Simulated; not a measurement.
Ba2SeO as one 4-atom ordering (P4/mmm) on the rocksalt lattice, relaxed with r2SCAN, was run in a PAW code under altered settings. All numbers are computed, without spin polarisation but where a row says otherwise.

```yaml
crystal:
  lattice:
    - [4.40105, 0.00000, 0.00000]
    - [0.00000, 4.40105, 0.00000]
    - [0.00000, 0.00000, 6.23515]
  atoms:
    - { symbol: O, position: [0.00000, 0.00000, 0.00000] }
    - { symbol: Ba, position: [0.00000, 0.00000, 0.50000] }
    - { symbol: Se, position: [0.50000, 0.50000, 0.50000] }
    - { symbol: Ba, position: [0.50000, 0.50000, 0.00000] }
```

The base run's other keys:
```yaml
kpoints:
  mp_grid: { grid: [4, 4, 2] }
hamiltonian:
  xc: hse06
scf:
  occupations: { method: fixed }
  n_extra_bands: 5
```

It takes 14 iterations with 2405 plane waves at 420 eV and 12 k points, and leaves a mean stress of -0.01 GPa. The gap over this mesh is 2.523 eV. It ran on 4 threads of Arm Neoverse V1, on a shared host.

Outcomes, with energy and stress as changes against the base:
```
                                    setting    outcome  ΔF (meV/atom)  Δ mean stress (GPa)  gap on the mesh (eV)  iterations  wall time
  PBE hybrid, exx coeff 0.15, omega 0.5 1/Å  converged              –                 +0.4                 1.772          13       19 s
PBE hybrid, exx coeff 0.4, omega 0.2078 1/Å  converged              –                 -0.4                 3.210          18       22 s
           scf.occupations: fermi_dirac 0.2  converged           -0.1                  0.0                 2.525          21       20 s
```
A dash marks a value that wasn't obtained or can't be compared. Stress is positive in compression. The base took 19 s. The base's mesh is coarse for a hybrid, so its own values aren't converged.

- PBE hybrid, exx coeff 0.15, omega 0.5 1/Å. That is 15 % exact exchange, screened with ω = 0.5 1/Å, against HSE06's 25 % screened at 0.208 1/Å. The mean stress moves by +0.4 GPa and the gap on the mesh by -0.751 eV (to 1.772). Totals of different functionals aren't comparable.
- PBE hybrid, exx coeff 0.4, omega 0.2078 1/Å. That is 40 % exact exchange, screened with ω = 0.2078 1/Å, against HSE06's 25 % screened at 0.208 1/Å. The mean stress moves by -0.4 GPa and the gap on the mesh by +0.687 eV (to 3.210). Totals of different functionals aren't comparable.

Within 1 meV an atom, 0.1 GPa and 0.005 eV of the base stay: scf.occupations: fermi_dirac 0.2.

The runs are scalar-relativistic, without spin-orbit coupling.

The stress of a hybrid is loosely converged in these runs.

The meshes of the hybrids are coarse, so their gaps aren't converged to the digits shown.
